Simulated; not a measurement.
# How far is this Al3Ga2P5 from the hull?

These are results of DFT PBE, scalar-relativistic, plane waves, PAW, not measurements. All cells share a 420 eV cutoff and Γ-centred k meshes spaced at most about 0.3 Å⁻¹ (2π included). No spin polarisation.

The zero of energy is the elements' standard structures at the same level; no fitted shifts are applied. The references include black phosphorus.

Temperature and zero-point effects are left out. The reference form of P is held partly by dispersion forces, which this level lacks.

The competitors are the elements and 5 reference phases of this chemical system (from databases or known types: Al3Ga, AlGa3, AlGaP2, AlP, GaP), relaxed at the same level; other known phases may be missing.

The candidate was reached from: Al and Ga ordered on zinc blende sites.

```yaml
crystal:
  lattice:
    - [-1.94707, 1.94707, 13.76613]
    - [1.94707, -1.94707, 13.76613]
    - [1.94707, 1.94707, -13.76613]
  atoms:
    - { symbol: Al, position: [0.89999, 0.89999, 0.00000] }
    - { symbol: Al, position: [0.50000, 0.50000, 0.00000] }
    - { symbol: Al, position: [0.10001, 0.10001, 0.00000] }
    - { symbol: Ga, position: [0.70001, 0.70001, 0.00000] }
    - { symbol: Ga, position: [0.29999, 0.29999, 0.00000] }
    - { symbol: P, position: [0.44998, 0.94998, 0.50000] }
    - { symbol: P, position: [0.05002, 0.55002, 0.50000] }
    - { symbol: P, position: [0.64980, 0.14980, 0.50000] }
    - { symbol: P, position: [0.25000, 0.75000, 0.50000] }
    - { symbol: P, position: [0.85020, 0.35020, 0.50000] }
```

Task: Where does it stand against these competitors?

Result: Too close to call. Its formation energy is -0.552 eV/atom. The lowest competing mixture at this composition is this:

| phase | space group | source | share of atoms | ΔE_f (eV/atom) |
| --- | --- | --- | --- | --- |
| AlP | F-43m (No. 216) | Materials Project | 0.6000 | -0.633 |
| GaP | F-43m (No. 216) | Materials Project | 0.4000 | -0.432 |

The mixture lies at -0.553 eV/atom, and the candidate lies level with it within the noise. The candidate matches no cell in the subsets of the Crystallography Open Database and the Materials Project at hand.
